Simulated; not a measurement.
All numbers below come from DFT PBE, scalar-relativistic, plane waves, PAW. Settings: cutoff 420 eV, Γ-centred meshes spaced at most about 0.3 Å⁻¹, and about 0.25 Å⁻¹ or finer for metals (2π included), Gaussian smearing. Spin is collinear.

All energies are static (0 K, no zero-point motion).

Two relaxed structures of AlNiC₄N₄:

1. (parallel moments up to 0.7 μB)

```cif
data_structure
_symmetry_space_group_name_H-M 'P-43m'
_symmetry_Int_Tables_number 215
_cell_length_a 5.6556
_cell_length_b 5.6556
_cell_length_c 5.6556
_cell_angle_alpha 90.000
_cell_angle_beta 90.000
_cell_angle_gamma 90.000
_cell_volume 180.90
loop_
_atom_site_label
_atom_site_type_symbol
_atom_site_symmetry_multiplicity
_atom_site_Wyckoff_symbol
_atom_site_fract_x
_atom_site_fract_y
_atom_site_fract_z
_atom_site_occupancy
Al1 Al 1 b 0.50000 0.50000 0.50000 1
Ni1 Ni 1 a 0.00000 0.00000 0.00000 1
C1 C 4 e 0.19179 0.19179 0.19179 1
N1 N 4 e 0.31200 0.31200 0.31200 1
```

2. (parallel moments up to 0.9 μB)

```cif
data_structure
_symmetry_space_group_name_H-M 'P-43m'
_symmetry_Int_Tables_number 215
_cell_length_a 5.8256
_cell_length_b 5.8256
_cell_length_c 5.8256
_cell_angle_alpha 90.000
_cell_angle_beta 90.000
_cell_angle_gamma 90.000
_cell_volume 197.71
loop_
_atom_site_label
_atom_site_type_symbol
_atom_site_symmetry_multiplicity
_atom_site_Wyckoff_symbol
_atom_site_fract_x
_atom_site_fract_y
_atom_site_fract_z
_atom_site_occupancy
Al1 Al 1 a 0.00000 0.00000 0.00000 1
Ni1 Ni 1 b 0.50000 0.50000 0.50000 1
C1 C 4 e 0.19506 0.19506 0.19506 1
N1 N 4 e 0.31070 0.31070 0.31070 1
```

Problem. Which arrangement of the elements on these sites is preferred, and by what margin?

Solution. Cell 1 is lower, by 189 meV/atom. The two share one framework of sites and differ in which element sits where. Cell 1 has space group P-43m (No. 215), 18.1 Å³/atom and no gap on its mesh; cell 2 has space group P-43m (No. 215), 19.8 Å³/atom and no gap. The shortest distance is 1.18 Å (C–N) in cell 1 and 1.17 Å (C–N) in cell 2. The denser one is the lower, and pressure would at first widen the difference. Even the lower one lies +0.09 eV/atom against the reference forms of the elements (uncorrected), a margin that errors in the energy of the gaseous reference can exceed. In cell 1, Al is surrounded by 4 N at 1.84 Å; Ni is surrounded by 4 C at 1.88 Å; around C lie 1 N at 1.18 Å and 1 Ni at 1.88 Å; N has 1 C at 1.18 Å and 1 Al at 1.84 Å. In cell 2, around Al lie 4 C at 1.97 Å; around Ni lie 4 N at 1.91 Å; C is surrounded by 1 N at 1.17 Å and 1 Al at 1.97 Å; N has 1 C at 1.17 Å and 1 Ni at 1.91 Å. Both come from invented guesses.

In such compounds of Ni a zero gap at this level may well be an artefact, since no Hubbard U is applied. Another magnetic order may lie lower. Cells relaxed within their symmetry can be saddle points.
